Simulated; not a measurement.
## O started on a N site next to N started in the widest void in wurtzite AlN, 97 atoms, charge 0

All numbers come from an electronic-structure code (PAW, plane waves, no spin–orbit coupling) at the single k point (¼, ¼, ¼) without its symmetry partners. The atoms were relaxed with PBEsol in a fixed cell; other functionals are single points on those atoms unless said otherwise. The valence top and gap of the host come from its small cell on a dense mesh, with the band extrema sought between the mesh points, lined up by the mean potential, PBEsol gap 4.09 eV, HSE06 gap 5.54 eV.

Cell: a = 9.341 Å, b = 10.787 Å, c = 9.967 Å, α = 90.00°, β = 90.00°, γ = 90.00°.

Nearest atoms after relaxation, from the placed atom (for vacancies from the middle of the vacant sites): Al at 1.83 Å, Al at 1.93 Å, Al at 1.93 Å, Al at 2.03 Å, N at 2.30 Å, N at 2.82 Å, N at 2.82 Å, N at 2.89 Å.

Chemical potentials μ are those of reference phases of the elements at zero temperature by the same functional (the usual solids, diamond for C, grey Sn, and the molecules H2, N2, O2, F2, Cl2, Br2 and S8).

| functional | E(defect) − E(host) − Σ nμ + q·E_VBM (eV) | monopole (eV) | alignment (eV) | formation energy at E_F = VBM (eV) | moment (μB) | wall time, shared host |
| --- | --- | --- | --- | --- | --- | --- |
| PBEsol | 1.58 | 0.00 | 0.00 | 1.58 | 0 (no spin) | 31 s on NVIDIA H100 (relaxation) |

Task: Estimate the formation energy and moment that HSE06 gives on these atoms.

Result: 1.95 eV at E_F = VBM, moment 0 (no spin).

HSE06 one-electron levels near the gap (the ten most localised at most), from the host's valence top:

```tsv
level (eV)	spin	filling	atoms sharing it	element of the atom with most weight
-0.19	both	2.00	56.3	spread
1.04	both	2.00	5.3	N
1.58	both	2.00	3.5	N
```

All elements are taken at their own reference at once; growth conditions shift these energies, within the limits that competing phases set.

One k point and a cell of this size can leave errors of several tenths of an eV in such numbers.
